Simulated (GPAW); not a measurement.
A run of GPAW 26.7.0 is set up as follows.

The input run.py:

```python
from ase import Atoms
from ase.filters import FrechetCellFilter
from ase.io import write
from ase.optimize import BFGS
from ase.units import GPa
from gpaw import GPAW, PW

atoms = Atoms(['Cd', 'Se'],
              cell=[[3.55686, 0.0, 0.0],
                    [0.0, 3.55686, 0.0],
                    [0.0, 0.0, 3.55686]],
              scaled_positions=[[0.5, 0.5, 0.5],
                                [0.0, 0.0, 0.0]],
              pbc=True)

calc = GPAW(mode=PW(600),
            xc='PBE',
            kpts={'size': (8, 8, 8), 'gamma': True},
            occupations={'name': 'fermi-dirac', 'width': 0.05},
            nbands=18,
            convergence={'density': 1e-05, 'forces': 0.0001},
            maxiter=150,
            txt='gpaw.txt')
atoms.calc = calc
opt = BFGS(FrechetCellFilter(atoms, scalar_pressure=2 * GPa), trajectory='relax.traj', logfile='-')
done = opt.run(fmax=0.02, steps=60)
calc.write('gs.gpw')
write('result.traj', atoms)
print('Converged:', done)
print('Cell:', atoms.cell.cellpar().round(4))
print('Volume:', round(atoms.get_volume(), 4))
print(atoms.get_scaled_positions().round(5))
```

Potentials or basis: GPAW PAW data sets (gpaw-data 1.2.1), pw.

Command:

```bash
$ OMP_NUM_THREADS=1 python run.py
```

Q: Estimate the relaxed cell.

A: a = 3.514 Å, b = 3.514 Å, c = 3.514 Å, α = 90.00°, β = 90.00°, γ = 90.00°.

Q: Predict the band gap on the k mesh.

A: None (metal or under the smearing width).

The path:
| step | energy change (eV) | largest force (eV/Å) | pressure (GPa) | volume (Å³) |
| --- | --- | --- | --- | --- |
| 1 | 0.0000 | 0.0000 | -0.16 | 45.00 |
| 2 | 0.0001 | 0.0000 | 0.22 | 44.71 |
| 3 | 0.0093 | 0.0000 | 2.08 | 43.40 |

Caveat: the real-space grid changes only in steps as the cell moves.

Cost: the PBE cell relaxation behind this (2 atoms in its input) needed 35 s (wall time) on one thread of Arm Neoverse V2. The host was shared with other jobs.
